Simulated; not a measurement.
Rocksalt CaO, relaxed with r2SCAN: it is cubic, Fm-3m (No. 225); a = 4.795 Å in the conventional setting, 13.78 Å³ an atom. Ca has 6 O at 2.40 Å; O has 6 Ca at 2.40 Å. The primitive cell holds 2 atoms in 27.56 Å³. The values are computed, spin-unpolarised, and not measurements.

Computed values: HSE06 (6×6×6) gives a least gap of 5.31 eV and a least direct gap of 5.73 eV. r2SCAN's ε∞ is 3.52. On the PBEsol cell (Ω = 27.08 Å³ for two atoms) PBEsol gives ω_TO = 272.9 cm⁻¹, Z* = ±2.360 and ε∞ = 3.856.

Problem. What is the density?

Solution. The cell holds 1 Ca, 1 O: M = 1×40.078 + 1×15.999 = 56.08 u in V = 27.56 Å³. ρ = 1.66054 × M/V = 1.66054 × 56.08/27.56 = 3.379 g/cm³, for the static r2SCAN lattice.

Problem. At what wavelength does absorption set in by HSE06, excitons left aside?

Solution. λ = 1239.84 eV nm/E: 233 nm for the least gap, where it needs phonons and is weak, and 216 nm for direct transitions. That lies in the ultraviolet, so by this gap the crystal is transparent to visible light.

Problem. What refractive index and reflectivity at normal incidence follow, below the gap and above the phonons?

Solution. n = √3.52 = 1.876; R = ((n − 1)/(n + 1))² = (0.876/2.876)² = 9.3 % a face.

Problem. Work out the longitudinal frequency.

Solution. ω_LO² − ω_TO² = 4π Z*² e²/(ε∞ μ Ω), with μ = 40.08×16.00/56.08 = 11.435 u and e² = 14.400 eV Å; √(eV/(u Å²)) is 521.47 cm⁻¹. That gives 2.3e+05 cm⁻², so ω_LO = √(272.9² + 2.3e+05) = 551.4 cm⁻¹; the program prints 551.4.

Problem. What static dielectric constant follows from Lyddane-Sachs-Teller, and how strong is the polar coupling 1/ε∞ − 1/ε⁰?

Solution. ε⁰ = ε∞ (ω_LO/ω_TO)² = 3.856 × (551.4/272.9)² = 15.74 (the run: 15.74). 1/ε∞ − 1/ε⁰ = 0.2593 − 0.0635 = 0.1958, the factor that enters the Fröhlich constant.

The meshes of the hybrids are coarse, so their gaps aren't converged to the digits shown.

Timing: 8 timed runs behind this took 0.4 to 7.6 s of wall time each (median 1.6 s), on 4 threads of Arm Neoverse V2. Among them: PBE band structure (2 atoms), 0.48 s; PBEsol relaxation (2 atoms), 1.3 s; PBE relaxation (2 atoms), 1.4 s; r2SCAN relaxation (2 atoms), 1.8 s; PBEsol phonon run, 5.2 s; HSE06 single point (2 atoms), 7.6 s. Launch command: `dft run input.yaml --threads 4 --pin off --max-ram 7372MiB --backend cpu --events-out ev --progress --plain --runs-dir out`. This isn't a like-for-like benchmark. The hosts were shared, so the times are rough. The program was a development build.
